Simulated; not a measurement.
# GaBi: a single-point run

Wanted: a converged single-point run for GaBi, and a check of what comes out. The structure is shown as the input types it. The cell is built on a prototype (zincblende) and needn't be the phase found in nature.

Method: density functional or hybrid calculation with the settings of its input, plane waves (as first typed).

6 further runs of the same task are left out: 1 for a known fault of the program, 5 that didn't finish.

### 1 The starting structure

It takes space group F-43m (No. 216, cubic). Conventional cell: a = 6.358 Å, b = 6.358 Å, c = 6.358 Å, α = 90.00°, β = 90.00°, γ = 90.00°. Ga (site symmetry -43m) is surrounded by 4 Bi at 2.75 Å. Bi (site symmetry -43m) has 4 Ga at 2.75 Å as nearest neighbours.

As a file:

```cif
data_structure
_symmetry_space_group_name_H-M 'F-43m'
_symmetry_Int_Tables_number 216
_cell_length_a 6.3578
_cell_length_b 6.3578
_cell_length_c 6.3578
_cell_angle_alpha 90.000
_cell_angle_beta 90.000
_cell_angle_gamma 90.000
_cell_volume 256.99
loop_
_atom_site_label
_atom_site_type_symbol
_atom_site_symmetry_multiplicity
_atom_site_Wyckoff_symbol
_atom_site_fract_x
_atom_site_fract_y
_atom_site_fract_z
_atom_site_occupancy
Ga1 Ga 4 a 0.00000 0.00000 0.00000 1
Bi1 Bi 4 d 0.25000 0.25000 0.75000 1
```

### 2 The calculation

input.yaml reads:

```yaml
crystal:
  lattice:
    - [0.0, 3.1789070366, 3.1789070366]
    - [3.1789070366, 0.0, 3.1789070366]
    - [3.1789070366, 3.1789070366, 0.0]
  atoms:
    - { symbol: Ga, position: [0.0, 0.0, 0.0] }
    - { symbol: Bi, position: [0.25, 0.25, 0.25] }
kpoints:
  mp_grid: { grid: [6, 6, 6] }
hamiltonian:
  xc: r2scan
scf:
  occupations: { method: fermi_dirac, width: 0.02 }
  n_extra_bands: 4
  mixing: { beta: 0.005 }
  max_iter: 60
output:
  forces: true
  stress: true
  eigenvalues: true
```

On the command line:

```sh
dft run input.yaml --threads 4 --pin off --max-ram 3686MiB --backend cpu --events-out ev --progress --plain --runs-dir out
```

Q: Will this input give a usable result? If not, why, and what should change?

This run ends as converged. That alone doesn't make the input a sound one.

Look at the input: scf.mixing.beta is 0.005. What could go wrong: mixing too weak. Here it converged all the same; such a setting changes the road, not the converged state.

The test: delete scf.mixing.beta (the default then holds).

Time and hardware: of two timed runs behind this (inputs of 2 atoms), the shorter took 0.91 s of wall time and the longer 0.98 s, on 4 threads (processor not recorded). For example: r2SCAN single point, 0.91 s. The program was a development build.
